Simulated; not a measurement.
# Two states of VO2

```xyz
6
Lattice="4.5510 0.0000 0.0000 0.0000 4.5510 0.0000 0.0000 0.0000 2.9916" Properties=species:S:1:pos:R:3 pbc="T T T"
V     0.0000    0.0000    0.0000
V     2.2755    2.2755    1.4958
O     1.3835    1.3835    0.0000
O     3.1675    3.1675    0.0000
O     3.6590    0.8920    1.4958
O     0.8920    3.6590    1.4958
```

Single point with PBE, with U_eff = 2.43 eV on V d (all-electron-ortho-atomic projectors). Cutoff 420 eV, PAW datasets, 5×5×8 Γ-centred k mesh, fermi-dirac filling (width 0.0133 eV).

State A: V1 up, V2 up (collinear spin). State B: V1 up, V2 down (collinear spin).

Q: Which state is lower, and how do they differ?

A: State A is lower by 6.9 meV an atom at zero smearing.

```tsv
state	free energy (meV/atom)	largest moment in a small sphere (μB)	net moment (μB/cell)	gap on mesh (eV)	pressure (GPa)	largest force (eV/Å)
A	0.0	0.88	2.00	0.63	-3.6	0.43
B	6.9	0.82	0.00	0.90	-3.6	0.43
```

Origin: a known structure type with other elements, at an estimated volume, so it need not be a known compound. Caveats: an odd or shifted mesh can miss the band edges, so this level's true gap may be smaller.

Run times: of two timed runs behind this (inputs of 6 atoms), the shorter needed 61 s of wall time and the longer 64 s, on one thread (processor not recorded). The program was a development build.
